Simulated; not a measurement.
# EuO (rocksalt): a single-point run

The task is a single-point run on EuO (rocksalt). The structure is shown as the input types it.

Computed with an electronic-structure code (DFT PBE+U, scalar-relativistic, plane waves, PAW, unless a step's input says otherwise).

1 further run of the same task is left out (it didn't finish).

## 1. Starting point

The structure is cubic, space group Fm-3m (No. 225). Conventional cell: a = 5.177 Å, b = 5.177 Å, c = 5.177 Å, α = 90.00°, β = 90.00°, γ = 90.00°. Eu (site symmetry m-3m) has 6 O at 2.59 Å as nearest neighbours. O (site symmetry m-3m) is surrounded by 6 Eu at 2.59 Å.

Coordinates:

```
CELL_PARAMETERS angstrom
0.00000 2.58828 2.58828
2.58828 0.00000 2.58828
2.58828 2.58828 0.00000
ATOMIC_POSITIONS crystal
Eu 0.50000 0.50000 0.50000
O 0.00000 0.00000 0.00000
```

## 2. The run

input.yaml reads:

```yaml
crystal:
  lattice:
    - [0.0, 2.5882780426, 2.5882780426]
    - [2.5882780426, 0.0, 2.5882780426]
    - [2.5882780426, 2.5882780426, 0.0]
  atoms:
    - { symbol: Eu, position: [0.5, 0.5, 0.5], spin: 7.0 }
    - { symbol: O, position: [0.0, 0.0, 0.0] }
basis:
  ecutwfc: 420
  ecutrho_ratio: 4
kpoints:
  mp_grid: { grid: [10, 10, 10] }
hamiltonian:
  xc: pbe
  hubbard: { sites: [{ species: Eu, l: f, u_eff: 6.0 }] }
scf:
  occupations: { method: methfessel_paxton, width: 2.0 }
  max_iter: 60
output:
  forces: true
  stress: true
magnetization:
  spin_polarized: true
```

On the command line:

```bash
$ dft run input.yaml --threads 4 --pin off --max-ram 7168MiB --backend cpu --events-out ev --progress --plain --runs-dir out
```

**Question.** How will this run end, and is anything wrong with its input?

The program finished normally, with warnings (filled band counts differ across k points, stability check not made). That alone doesn't make the input a sound one.

The suspect setting: scf.occupations.method is methfessel_paxton; scf.occupations.width is 2.0. A smearing this wide moves electrons out of filled levels into empty ones.

To check: set scf.occupations.method to gaussian and scf.occupations.width to 0.05.

Run times: of two timed runs behind this (inputs of 2 atoms), the shorter took 2.9 s of wall time and the longer 3.1 s, on 4 threads of AMD EPYC 9R45 (Zen 5). The hosts were shared, and the program was a development build.
